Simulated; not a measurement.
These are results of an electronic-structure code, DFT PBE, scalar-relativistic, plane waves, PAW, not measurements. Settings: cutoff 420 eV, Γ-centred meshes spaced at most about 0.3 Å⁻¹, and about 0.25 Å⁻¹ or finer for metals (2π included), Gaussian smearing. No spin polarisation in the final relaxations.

These are static total energies at zero pressure.

Two forms of Lu2Se3 were relaxed alike.

A.

Space group P-6m2 (No. 187). a = 4.369 Å, b = 4.369 Å, c = 12.055 Å, α = 90.00°, β = 90.00°, γ = 120.00°
| atom | site | symmetry | x | y | z |
| --- | --- | --- | --- | --- | --- |
| Lu | 2g | 3m. | 0.0000 | 0.0000 | 0.2112 |
| Se | 2i | 3m. | 0.6667 | 0.3333 | 0.7024 |
| Se | 1a | -6m2 | 0.0000 | 0.0000 | 0.0000 |

B.

Space group P6/mmm (No. 191). a = 7.367 Å, b = 7.367 Å, c = 3.662 Å, α = 90.00°, β = 90.00°, γ = 120.00°
| atom | site | symmetry | x | y | z |
| --- | --- | --- | --- | --- | --- |
| Lu | 2c | -6m2 | 0.3333 | 0.6667 | 0.0000 |
| Se | 3g | mmm | 0.5000 | 0.0000 | 0.5000 |

Task: Which form is favoured at zero pressure, and by what margin per atom?

Result: B is lower, by 194 meV/atom. A has space group P-6m2 (No. 187), 39.9 Å³/atom and a gap of 1.73 eV on its mesh; B has space group P6/mmm (No. 191), 34.4 Å³/atom and no gap. Counting Se atoms around Lu (those within 1.25 times the shortest such distance or 1.15 times the sum of covalent radii), A has Lu 4 and B has Lu 6. In A, Lu has 1 Se at 2.55 Å and 3 Se at 2.73 Å; Se on a site of symmetry 3m is surrounded by 3 Lu at 2.73 Å; Se on a site of symmetry -6m2 is surrounded by 2 Lu at 2.55 Å. In B, around Lu lie 6 Se at 2.81 Å; Se is surrounded by 4 Lu at 2.81 Å and 6 Se at 3.66–3.68 Å. Both come from invented guesses. A third cell relaxed alike, in R-3m, lies 133 meV/atom below the lower of the two.

No dispersion correction is applied, so the spacing and binding between layers, chains or molecules are poorly described (P-6m2), and this can change margins and order among such cells. Kohn–Sham gaps at this level usually fall short of measured ones. The zero gap of P6/mmm may come from the functional, which often closes small gaps. Cells relaxed within their symmetry can be saddle points.

Cost: 3 of the runs behind this (PBE cell relaxation; inputs of 5 atoms) needed 1.7 to 10 min of wall time each, on one thread of Intel Xeon Platinum 8375C (Ice Lake). Launch command: `dft run input.yaml --threads 1 --pin off --max-ram 2560MiB --backend cpu --events-out ev --progress --plain --runs-dir out`. The hosts were shared, and the program was a development build.
